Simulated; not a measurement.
**Nb₃In, a known structure type with other elements, at an estimated volume**

```yaml
crystal:
  lattice:
    - [5.26676, 0.00000, 0.00000]
    - [0.00000, 5.26676, 0.00000]
    - [0.00000, 0.00000, 5.26676]
  atoms:
    - { symbol: In, position: [0.00000, 0.00000, 0.00000] }
    - { symbol: In, position: [0.50000, 0.50000, 0.50000] }
    - { symbol: Nb, position: [0.25000, 0.00000, 0.50000] }
    - { symbol: Nb, position: [0.50000, 0.75000, 0.00000] }
    - { symbol: Nb, position: [0.75000, 0.00000, 0.50000] }
    - { symbol: Nb, position: [0.50000, 0.25000, 0.00000] }
    - { symbol: Nb, position: [0.00000, 0.50000, 0.75000] }
    - { symbol: Nb, position: [0.00000, 0.50000, 0.25000] }
```

Method: a composed functional ({exchange: rpbe, correlation: pbe}), no spin polarisation; PAW, plane waves to 420 eV, 7×7×7 Γ-centred mesh, fermi-dirac occupations (width 0.1 eV), atoms fixed.

Question: Is there a gap?

Answer: It is a metal, with about 12 states/eV a cell as the mean within 0.25 eV of the Fermi level, mostly Nb d (85 %).

Question: How is the charge shared?

Answer: Bader charges in e: Nb +0.23, In -0.69. In the mean Nb gives up most and In takes most.

Question: Describe some of the short contacts.

Answer: Nb–Nb at 2.63 Å: least valence density 0.44 e/Å³ and ELF 0.31 there. In–Nb at 2.94 Å: least valence density 0.23 e/Å³ and ELF 0.20 there. These are pseudo-fields; inside the PAW spheres they differ from the all-electron ones.

Question: What does the stress say?

Answer: The pressure is 8.8 GPa (compression positive), so with the atoms held at these fractions the cell would first expand.

Origin: a known structure type with other elements, at an estimated volume, so it need not be a known compound. Caveats: many states at the Fermi level without spin polarisation, so a magnetic state may lie lower; forces of this functional can be a tenth off on these datasets.

Cost: the run behind this (8 atoms in its input) took 76 s (wall time) on one thread (processor not recorded). The program was a development build.
